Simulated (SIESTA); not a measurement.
Runs of SIESTA 5.4.2 on TiBr2. Symmetry: Fm-3m, No. 225, cubic system. Conventional cell: a = 6.759 Å, b = 6.759 Å, c = 6.759 Å, α = 90.00°, β = 90.00°, γ = 90.00°. Ti (site symmetry m-3m) has 8 Br at 2.93 Å as nearest neighbours. Br (site symmetry -43m) has 4 Ti at 2.93 Å as nearest neighbours. The cell comes from a database or a generator and needn't be the stable form of this composition.

```csv
task,level,potentials or basis,spin,U,fixed moment (μB),cell,k mesh,hubbard projector method,U from the first cycle,broadening (eV),window from (eV),window to (eV),other keys,gap on the mesh (eV),pressure (GPa),moment (μB)
density of states,PBEsol+U,"PseudoDojo 0.4 standard (PBEsol files), DZ (energy shift 0.002 Ry)","collinear, ferromagnetic start",Ti d U = 3 eV,-,as given,"6 × 6 × 6, shifted",1,yes,0.2 eV,-25 eV,5 eV,kshift = 0.5; splitnorm = 0.05; dm_tol = 1e-06; h_tol = 0.01,(a),0.2,2.00
single point,PBEsol+U,"PseudoDojo 0.4 standard (PBEsol files), SZP (energy shift 0.002 Ry)","collinear, random start",Ti d U = 4.5 eV,0.0,as given,6 × 6 × 6,1,-,-,-,-,-,-,(b),0.00
relaxation of cell and atoms,PBEsol+U,"PseudoDojo 0.4 standard (PBEsol files), DZP (energy shift 0.002 Ry)","collinear, ferromagnetic start",Ti d U = 4 eV,-,relaxed,6 × 6 × 6,1,-,-,-,-,-,3.17,0.0,2.00
single point,LDA,"PseudoDojo 0.4 standard (LDA files), DZ (energy shift 0.002 Ry)","collinear, ferromagnetic start",-,-,as given,6 × 6 × 6,-,-,-,-,-,-,0.40,-6.1,2.00
```

Alike in all rows: smearing fermi-dirac 0.05 eV; grid cutoff 800 Ry; energy shift 0.002 Ry.

Estimate the missing entries.

(a) 3.02; (b) -0.8.

Caveats: the basis of atomic orbitals isn't converged, which shifts pressures, moduli and gaps; semicore shells carry a single zeta, which can move pressures by several GPa and volumes by a few percent (some runs); the basis has no polarisation orbitals (some runs); the total moment is fixed, so each spin has its own Fermi level (some runs).

A k mesh can miss the band edges, and the runs leave out spin-orbit coupling on Br.

Runs at the PBE level aren't shown here.

Timing: 4 timed runs behind this (inputs of 3 atoms) needed 33 s to 6 min of wall time each, on one thread of AMD EPYC 7B13 (Zen 3). Of these: LDA single point, 33 s; PBEsol+U single point, 1.8 min; PBEsol+U cell relaxation, 6 min. Launch command: `siesta < TiBr2.fdf > TiBr2.out 2>&1`. The times give a sense of scale, and aren't a controlled comparison. The hosts were shared, so the times are rough.
